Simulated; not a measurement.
## B started in the widest void in zincblende BN, 65 atoms, charge +3

All numbers come from an electronic-structure code (PAW, plane waves, no spin–orbit coupling) at the single k point (¼, ¼, ¼) without its symmetry partners. The atoms were relaxed with PBEsol in a fixed cell; other functionals are single points on those atoms unless said otherwise. The valence top and gap of the host come from its small cell on a dense mesh, with the band extrema sought between the mesh points, lined up by the mean potential, PBEsol gap 4.30 eV, HSE06 gap 5.80 eV. The charge correction uses an assumed dielectric constant of 7.1.

Cell: a = 7.212 Å, b = 7.212 Å, c = 7.212 Å, α = 90.00°, β = 90.00°, γ = 90.00°.

Nearest atoms after relaxation, from the placed atom (for vacancies from the middle of the vacant sites): N at 1.52 Å, N at 1.52 Å, N at 1.52 Å, N at 1.53 Å, B at 1.94 Å, B at 1.94 Å, B at 1.94 Å, B at 1.95 Å.

Chemical potentials μ are those of reference phases of the elements at zero temperature by the same functional (the usual solids, diamond for C, grey Sn, and the molecules H2, N2, O2, F2, Cl2, Br2 and S8).

```
functional  E(defect) − E(host) − Σ nμ + q·E_VBM (eV)  monopole (eV)  alignment (eV)  formation energy at E_F = VBM (eV)  moment (μB)                         wall time, shared host
    PBEsol                                       1.38           3.59            0.12                                5.09  0 (no spin)  56 s on 7 threads of Neoverse-V2 (relaxation)
```

**Question.** Estimate the formation energy and moment that HSE06 gives on these atoms.

**Answer.** 2.94 eV at E_F = VBM (-0.79 eV before the monopole term 3.59 eV and the alignment 0.14 eV), moment 0 (no spin).

**Question.** How does the monopole term follow by hand for this cubic cell?

**Answer.** q²·α·e²/(4πε₀)/(2εL) with the Madelung constant α = 2.837 and e²/4πε₀ = 14.40 eV·Å: 9 × 2.837 × 14.40 / (2 × 7.1 × 7.212) = 3.59 eV.

All elements are taken at their own reference at once; growth conditions shift these energies, within the limits that competing phases set.

One k point and a cell of this size can leave errors of several tenths of an eV in such numbers.
